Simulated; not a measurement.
# Is this Sc2Al structure a true minimum?

It was reached by relaxing an invented guess, and it needn't be the stable form of this composition.

Method: DFT PBE, scalar-relativistic, plane waves, PAW. Cutoff 420 eV; k points 12×12×4 on the computed 6-atom cell (Γ-centred); Gaussian smearing, width 0.10 eV; no spin polarisation.

The cell below (6 atoms, space group P-3m1 (No. 164)) is relaxed within its symmetry.

```yaml
crystal:
  lattice:
    - [3.23373, 0.00000, 0.00000]
    - [-1.61687, 2.80049, 0.00000]
    - [0.00000, 0.00000, 14.64198]
  atoms:
    - { symbol: Sc, position: [0.33333, 0.66667, 0.77053] }
    - { symbol: Sc, position: [0.33333, 0.66667, 0.41081] }
    - { symbol: Sc, position: [0.66667, 0.33333, 0.22947] }
    - { symbol: Sc, position: [0.66667, 0.33333, 0.58919] }
    - { symbol: Al, position: [0.33333, 0.66667, 0.07121] }
    - { symbol: Al, position: [0.66667, 0.33333, 0.92879] }
```

For the test a repeat of it with 12 atoms (edges 3.23, 5.60, 14.64 Å) was strained at random (σ = 1.5 % a component), the atoms were moved at random (σ = 0.10 Å), and all was relaxed again on a coarse 6×4×2 mesh (in the run’s order of axes) with 0.20 eV smearing, with no symmetry imposed.

The cell is a metal run without spin; a magnetic state may lie lower.

Problem. What happens?

Solution. It returns, within 1 meV/atom of the unmoved cell on that mesh and with the same symmetry when read at 0.1 Å (P2_1/m at 0.01 Å, so small strains and shifts remain). So it is stable against the distortions that fit this cell and that this random move excites. Modes that don't fit the cell aren't tested. Another cell of Sc2Al relaxed alike, in I4/mmm, lies 225 meV/atom lower, so this cell isn't the stable form at this level.

Wall-clock times, where recorded: PBE single point (12 atoms), 5.7 s; PBE cell relaxation (3 runs, 3 to 12 atoms), 18 to 76 s each. They ran on one thread of AMD EPYC 9R45 (Zen 5). Launch command: `dft run input.yaml --threads 1 --pin off --max-ram 2560MiB --backend cpu --events-out ev --progress --plain --runs-dir out`. The times give a sense of scale, and aren't a controlled comparison. The hosts were shared, and the program was a development build.
